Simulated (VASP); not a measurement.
A run of VASP 6.6.1 is set up as follows.

File INCAR:

```
  ALGO = Normal
  EDIFF = 1E-6
  EDIFFG = -0.01
  ENCUT = 520
  IBRION = 2
  ISIF = 2
  ISMEAR = 1
  LASPH = True
  LCHARG = False
  LREAL = False
  LWAVE = False
  NELM = 100
  NSW = 40
  PREC = Accurate
  SIGMA = 0.1
```

Contents of KPOINTS:

```
k-points
0
Gamma
  13 13 1
```

File POSCAR:

```
CoSi6
1.0
    3.8402969286      0.0000000000      0.0000000000
   -1.9201484643      3.3257946983      0.0000000000
    0.0000000000      0.0000000000     20.8040000000
Si Co
6 1
Direct
    0.3333333333      0.6666666667      0.3124399154
    0.6666666667      0.3333333333      0.3499327052
    0.6666666667      0.3333333333      0.4628917516
    0.3333333333      0.6666666667      0.5371082484
    0.3333333333      0.6666666667      0.6500672948
    0.6666666667      0.3333333333      0.6875600846
    0.0000000000      0.0000000000      0.5000000000
```

Potentials or basis: VASP PAW LDA potentials, release 64 (Si, Co).

The run is started by

```console
$ cat potpaw_LDA.64/Si/POTCAR potpaw_LDA.64/Co/POTCAR > POTCAR
$ mpirun -np 1 vasp_std > vasp.out
```

Question: Estimate the band gap on the k mesh.

Answer: None (metal or under the smearing width).

Question: Predict the energy gained by relaxing.

Answer: 50.5 meV/atom.

Forces in eV/Å, atoms in the order of the input:
```
Si   0.000  0.000 -0.003
Si   0.000  0.000 -0.003
Si   0.000  0.000 -0.006
Si   0.000  0.000  0.006
Si   0.000  0.000  0.003
Si   0.000  0.000  0.003
Co   0.000  0.000  0.000
```

Spin polarisation is off, so any magnetic state and its effect on volume and gap are missing.

The LDA relaxation behind this (7 atoms in its input) took 22 min of wall time on one MPI rank of Intel Xeon Platinum 8559C (Emerald Rapids). The host was shared with other jobs, which can slow a run.
